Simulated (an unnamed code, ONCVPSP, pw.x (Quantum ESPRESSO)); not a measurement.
## From atom to crystal: ONCV potential for strontium (Sr)

* Element: Sr
* Generator: ONCVPSP 4.0.1.1 (patched build)
* Type: optimised norm-conserving Vanderbilt (ONCV)
* Functional: PBE
* Relativity: scalar-relativistic
* Frozen core: [Ar] 3d10
* Valence charge: 10
* Reference configuration: 4s2 4p6 5s2
* Partial waves: 4s+5s: rc 2.60 bohr, ncon 3, nbas 8, qcut 5.6 1/bohr, 2 projectors; 4p: rc 2.00 bohr, ncon 5, nbas 8, qcut 6.8 1/bohr, 2 projectors, debl 3.2 Ha; d scattering state at 0.04 Ha: rc 2.00 bohr, ncon 4, nbas 8, qcut 4.6 1/bohr, local; f scattering state at 0.14 Ha: rc 2.45 bohr, ncon 5, nbas 9, qcut 4.7 1/bohr, 3 projectors, debl 1.8 Ha
* Local potential: the d channel
* Core correction: none

In the d channel the program set the typed energies aside and used 0.050 Ha.

Crystal test: diamond Sr in pw.x 7.5, no spin, 8³ k-points, Fermi–Dirac smearing 0.01 Ry, cutoffs 50/200 Ry. The reference is all-electron LAPW (unnamed code) with the same functional, mesh and smearing; V0 and B0 come from Birch–Murnaghan fits to the pressures at five volumes. Errors are pseudo minus all-electron; Δ is the rms difference of the E(V) curves that follow from these fits, minima aligned, over ±6 % about the mean V0. Mesh and smearing are coarse, so the numbers serve the comparison and aren't converged zero-temperature values; the lattice is a test structure that the element need not adopt.

All-electron: a0 = 9.581 Å (V0 = 109.95 Å³/atom), B0 = 2.7 GPa.

Task: How far does the potential miss the all-electron equation of state?

Result: mean pressure error (GPa): +0.01; a0 (Å): 9.593; a0 error (%): +0.12; B0 error (%): -0.7; Δ (meV/atom): 0.2.

```csv
V (Å³/atom),P all-electron (GPa),P pseudo (GPa)
104.603,0.15,0.15
107.355,0.07,0.08
110.108,-0.00,0.01
112.861,-0.07,-0.06
115.613,-0.13,-0.12
```

Task: At the middle volume, how do free energy and pressure move when the wave cutoff is lowered (ecutrho kept at four times it)?

Result:

```json
{"cutoff (Ry)": "22", "shift of F (meV/atom)": "+1050.8", "shift of P (GPa)": "-3.45"}
{"cutoff (Ry)": "30", "shift of F (meV/atom)": "+228.1", "shift of P (GPa)": "-1.48"}
{"cutoff (Ry)": "40", "shift of F (meV/atom)": "+13.9", "shift of P (GPa)": "-0.19"}
```

The run at the middle volume (29 k-points, 10 iterations) took about 97 s on one core of a shared host (Neoverse-V2, 96 threads, 742 GiB, load 60).
